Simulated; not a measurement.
Runs of the program on RuCl2. The structure is monoclinic, space group C2/m (No. 12). The conventional cell has a = 6.271 Å, b = 3.844 Å, c = 4.422 Å, α = 90.00°, β = 90.04°, γ = 90.00°. Around Ru (site symmetry 2/m) lie 6 Cl at 2.34 to 2.59 Å. Cl (site symmetry m) has 3 Ru at 2.34 to 2.59 Å as nearest neighbours. The cell comes from a database or a generator and needn't be the stable form of this composition.

| level | spin | U | cutoff (eV) | hubbard projectors | double counting | gap on the mesh (eV) | pressure (GPa) | moment (μB) | largest force (eV/Å) |
| --- | --- | --- | --- | --- | --- | --- | --- | --- | --- |
| PBE+U | collinear, antiferromagnetic start | Ru d U = 6 eV | 420 | ortho-atomic (the default) | fll (the default) | 2.96 | (a) | 0.00 | 2.21 |
| PBE+U | collinear, ferrimagnetic start | Ru d U = 3 eV | 420 | ortho-atomic (the default) | fll (the default) | 1.85 | 2.4 | 0.00 | (c) |
| r2SCAN+U | collinear, ferrimagnetic start | Ru d U = 3 eV | 500 | ortho-atomic (the default) | fll (the default) | 2.49 | 4.3 | 0.00 | (d) |
| r2SCAN | collinear, antiferromagnetic start | - | 500 | - | - | (b) | -0.8 | 0.00 | 2.57 |

Alike in all rows: task single point; potentials or basis built-in PAW; cell another cell of the same crystal, with 6 atoms; k mesh 6 × 6 × 2; smearing gaussian 0.05 eV.

Problem. Fill in the values left out.

Solution. (a) 5.8; (b) 0.96; (c) 2.33; (d) 2.28.

Caveats: the magnetic or orbital state may not be the lowest; forces of over 1 eV/Å show positions far from the minimum, so gaps and moduli don't describe the material at rest; the starting moments weren't kept (some runs); the PAW data sets come from PBE, with cores solved anew for the run's functional, which leaves a small shift of forces and pressure (some runs).

A k mesh can miss the band edges, and the runs leave out spin-orbit coupling on Ru.

Wall time of the runs with 6 atoms in the input: r2SCAN single point, 2.4 min; PBE+U single point (2 runs), 1.8 to 9.6 min each; r2SCAN+U single point, 6.1 min. They ran on 2 threads of Arm Neoverse V2. Launch command: `dft run input.yaml --threads 2 --pin off --max-ram 5632MiB --backend cpu --events-out ev --progress --plain --runs-dir out`. Each time covers all that its run computed. The hosts were shared with other jobs. The program was a development build.
